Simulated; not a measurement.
K2S built on the antifluorite prototype, relaxed with r2SCAN. Space group Fm-3m (No. 225), cubic; a = 7.406 Å in the conventional setting, 33.84 Å³ an atom. S is surrounded by 8 K at 3.21 Å; K is surrounded by 4 S at 3.21 Å.

The axes x, y and z are those of this cell:
```xyz
3
Lattice="0.0000 3.7028 3.7028 3.7028 0.0000 3.7028 3.7028 3.7028 0.0000" Properties=species:S:1:pos:R:3 pbc="T T T"
S     0.0000    0.0000    0.0000
K     1.8514    1.8514    1.8514
K     5.5541    5.5541    5.5541
```

Unstrained: With PBE the valence top lies at X and the conduction bottom at Γ, 2.381 eV higher; the smallest vertical gap, at Γ, is 2.577 eV. With r2SCAN the valence top lies at X and the conduction bottom at Γ, 2.754 eV higher; the smallest vertical gap, at Γ, is 2.951 eV. HSE06 gives an indirect gap of 3.309 eV, from X to Γ; the least direct gap is 3.496 eV at Γ. Meshes: PBE 6×6×6, r2SCAN 6×6×6, HSE06 4×4×4. Strains are changes of length per length, and xy shears are angles. After each strain the atoms were relaxed again with r2SCAN in this cell and within any symmetry left, so distortions that break it or need a larger cell weren't tested; points keep the names that they have in the unstrained zone. The values are computed, spin-unpolarised, and not measurements.

Problem. Apply xy shear, engineering strain (angle) -1.0 %. How far does the gap move, against the unstrained cell?

Solution. PBE: the gap goes from 2.381 to 2.372 eV (-0.009 eV). r2SCAN: the gap goes from 2.754 to 2.745 eV (-0.009 eV). HSE06: the gap goes from 3.309 to 3.301 eV (-0.008 eV). The r2SCAN energy rises by 0.1 meV an atom.

Problem. Estimate what isotropic +3.0 % on every length does to the gap.

Solution. PBE: the gap goes from 2.381 to 2.160 eV (-0.221 eV). r2SCAN: the gap goes from 2.754 to 2.536 eV (-0.218 eV). HSE06: the gap goes from 3.309 to 3.061 eV (-0.248 eV). The r2SCAN energy rises by 15.5 meV an atom.

Problem. Estimate what uniaxial -4.0 % along [111], other directions held does to the gap.

Solution. PBE: the gap goes from 2.381 to 2.456 eV (+0.075 eV). r2SCAN: the gap goes from 2.754 to 2.828 eV (+0.074 eV). HSE06: the gap goes from 3.309 to 3.396 eV (+0.087 eV). The r2SCAN energy rises by 5.7 meV an atom.

Problem. Apply epitaxial +2.5 % in the xy plane, free normal strain -1.70 %. How far does the gap move, against the unstrained cell?

Solution. PBE: the gap goes from 2.381 to 2.269 eV (-0.112 eV). r2SCAN: the gap goes from 2.754 to 2.646 eV (-0.108 eV). HSE06: the gap goes from 3.309 to 3.187 eV (-0.122 eV). The r2SCAN energy rises by 5.0 meV an atom.

Problem. Estimate what uniaxial +0.5 % along x, other directions held does to the gap.

Solution. PBE: the gap goes from 2.381 to 2.364 eV (-0.017 eV). r2SCAN: the gap goes from 2.754 to 2.737 eV (-0.017 eV). HSE06: the gap goes from 3.309 to 3.291 eV (-0.018 eV). The r2SCAN energy rises by 0.1 meV an atom.

The meshes of the hybrids are coarse, so their gaps aren't converged to the digits shown.

Wall times with 3 atoms in the input: PBE single point (6 runs), 0.65 to 1.3 s each; r2SCAN single point (6 runs), 1.6 to 3 s each; HSE06 single point (6 runs), 19 to 25 s each. They ran on 4 threads of Arm Neoverse V2. Launch command: `dft run input.yaml --threads 4 --pin off --max-ram 4608MiB --backend cpu --events-out ev --progress --plain --runs-dir out`. The times give a sense of scale, and aren't a controlled comparison. The hosts were shared, so the times are rough. The program was a development build.
